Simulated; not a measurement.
The calculation used an electronic-structure code, DFT PBE, scalar-relativistic, plane waves, PAW. Settings: cutoff 420 eV, Γ-centred meshes spaced at most about 0.3 Å⁻¹, and about 0.25 Å⁻¹ or finer for metals (2π included), Gaussian smearing. No spin polarisation.

These are static total energies at zero pressure.

Problem. Which of these relaxed structures of InP₂N₃ is the lowest in energy?
A.

```cif
data_structure
_symmetry_space_group_name_H-M 'P6/mmm'
_symmetry_Int_Tables_number 191
_cell_length_a 5.3328
_cell_length_b 5.3328
_cell_length_c 2.6416
_cell_angle_alpha 90.000
_cell_angle_beta 90.000
_cell_angle_gamma 120.000
_cell_volume 65.06
loop_
_atom_site_label
_atom_site_type_symbol
_atom_site_symmetry_multiplicity
_atom_site_Wyckoff_symbol
_atom_site_fract_x
_atom_site_fract_y
_atom_site_fract_z
_atom_site_occupancy
In1 In 1 a 0.00000 0.00000 0.00000 1
P1 P 2 c 0.33333 0.66667 0.00000 1
N1 N 3 g 0.50000 0.00000 0.50000 1
```

B.

```cif
data_structure
_symmetry_space_group_name_H-M 'P4mm'
_symmetry_Int_Tables_number 99
_cell_length_a 2.9959
_cell_length_b 2.9959
_cell_length_c 11.2957
_cell_angle_alpha 90.000
_cell_angle_beta 90.000
_cell_angle_gamma 90.000
_cell_volume 101.39
loop_
_atom_site_label
_atom_site_type_symbol
_atom_site_symmetry_multiplicity
_atom_site_Wyckoff_symbol
_atom_site_fract_x
_atom_site_fract_y
_atom_site_fract_z
_atom_site_occupancy
In1 In 1 b 0.50000 0.50000 0.16996 1
P1 P 1 a 0.00000 0.00000 0.91419 1
P2 P 1 b 0.50000 0.50000 0.72463 1
N1 N 1 a 0.00000 0.00000 0.75575 1
N2 N 1 a 0.00000 0.00000 0.05436 1
N3 N 1 b 0.50000 0.50000 0.88110 1
```

Solution. B. The other, A, lies 0.47 eV/atom higher. Forms: B P4mm; A P6/mmm. Counting N atoms around In and P (those within 1.25 times the shortest such distance or 1.15 times the sum of covalent radii; a plus sign parts nearer from farther groups; the shortest distance is added where it is long for a bond; a slash parts the counts of unlike sites): B has In 4, P 1+1/1+4; A has In 12 from 3.0 Å, P 6. Both come from invented guesses. The lowest form computed isn't among them: it has space group C2/m (No. 12), 13.3 Å³/atom and lies 24 meV/atom below the best shown. Even the lowest of the cells shown lies +0.62 eV/atom against the elements.

Weakly bound directions are ill-defined at this level, which has no dispersion term (P4mm), and this can change margins and order among such cells. Cells relaxed within their symmetry can be saddle points. Some candidate types were left out of the draw beforehand, so a known form may be missing.
